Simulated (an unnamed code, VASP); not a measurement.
One calculation of MnF2, two programs

```
Mn F
1.0
     1.58681    0.91615    4.79753
    -1.58681    0.91615    4.79753
     0.00000   -3.66459    9.59507
Mn F
2 4
Direct
  0.00000 0.00000 0.00000
  0.00000 0.00000 0.50000
  0.25200 0.25200 0.12600
  0.25200 0.25200 0.62600
  0.74800 0.74800 0.37400
  0.74800 0.74800 0.87400
```

The cell was built by a generator and needn't be a form met in nature.

Alike in both runs: task single point; functional LDA; k mesh 7 × 7 × 4; occupations gaussian, width 0.05 eV; collinear spin, antiferromagnetic start; Hubbard terms Mn d U = 7 eV.

|  | VASP | unnamed code |
| --- | --- | --- |
| version | VASP 6.6.1 | unnamed code |
| potentials or method | VASP PAW LDA potentials, release 64 (Mn_pv, F) | unnamed-code PAW |
| plane-wave cutoff (eV) | 520 | 420 |
| valence electrons in the cell | 54 | 58 |

The unnamed code gave:

```
gap on the k mesh at the Fermi level (eV)                     : 4.08
least direct gap on the mesh (eV)                             : 4.17
pressure (GPa)                                                : -5.4
largest component of the traceless stress (GPa)               : 6.97
rms of the force components (eV/Å)                            : 0.562
net moment per atom (μB)                                      : 0.00
size of the moment on the site where the two differ most (μB) : 4.30
```

Estimate VASP's values.

gap on the k mesh at the Fermi level (eV): 4.05; least direct gap on the mesh (eV): 4.14; pressure (GPa): -7.1; largest component of the traceless stress (GPa): 6.72; rms of the force components (eV/Å): 0.622; net moment per atom (μB): 0.00; size of the moment on the site where the two differ most (μB): 4.71.

Site moments also hang on the region over which each program counts them. The programs project onto different local orbitals, so the same U acts differently. Atom by atom the forces differ by 0.059 eV/Å (rms over components). The two sets of potentials don't hold the same shells in valence.

Caveats: forces of over 1 eV/Å show positions far from the minimum, so gaps and moduli don't describe the material at rest; an odd mesh through Γ misses points on the zone boundary, where band edges often lie (VASP); the magnetic or orbital state may not be the lowest (unnamed code); odd divisions of the mesh miss points on the zone boundary, where band edges often lie, so the gap on the mesh can be too wide (unnamed code); the pressure holds a Pulay correction of +0.8 GPa for the finite cutoff (unnamed code); the PAW data sets come from PBE, with cores solved anew for the run's functional, which leaves a small shift of forces and pressure (unnamed code). The state reached can hang on the start; a lower one may exist.

Cost of the runs:

- unnamed code: 11 s of wall time on 2 threads of an Arm Neoverse V1, started by `dft run input.yaml --threads 2 --pin off --max-ram 5632MiB --backend cpu --events-out ev --progress --plain --runs-dir out`.

Each run was timed once on a shared host, so it is rough. A run may also have computed things that aren't shown. The unnamed code was a development build.
